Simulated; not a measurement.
**Li3Al2: stable or not**

It comes from a database structure that was distorted and then relaxed.

Theory: DFT PBE, scalar-relativistic, plane waves, PAW. Cutoff 420 eV, Γ-centred 12×12×12 mesh (5-atom cell), Gaussian smearing of 0.10 eV, no spin polarisation.

Space group R-3m:H (No. 166). a = 4.455 Å, b = 4.455 Å, c = 14.089 Å, α = 90.00°, β = 90.00°, γ = 120.00°
```json
{"atom": "Li", "site": "6c", "symmetry": "3m", "x": "0.6667", "y": "0.3333", "z": "0.7364"}
{"atom": "Li", "site": "3a", "symmetry": "-3m", "x": "0.0000", "y": "0.0000", "z": "0.0000"}
{"atom": "Al", "site": "6c", "symmetry": "3m", "x": "0.0000", "y": "0.0000", "z": "0.8024"}
```

Energies over the elements count from the elements' standard structures at the same level, with no fitted energy shifts.

Q: These tests were run: energy against the elements; phonons on a 2×2×2 q mesh. What do they show?

A:

| test | result |
| --- | --- |
| energy against the elements | −0.19 eV/atom |
| phonons on a 2×2×2 q mesh | no imaginary mode on the mesh |

It fails none of these tests. Competing phases weren't compared here.

The run for the phonons used a 12×12×12 k mesh and Fermi–Dirac smearing of 0.15 eV.

Wall time of the runs, where recorded: PBE single point (5 atoms), 5.6 s; PBE cell relaxation (3 runs, 5 atoms), 16 s to 1.9 min each; PBE phonon run, 41 min. They ran on one thread of Arm Neoverse N1. The times give a sense of scale, and aren't a controlled comparison. The hosts were shared, and the program was a development build.
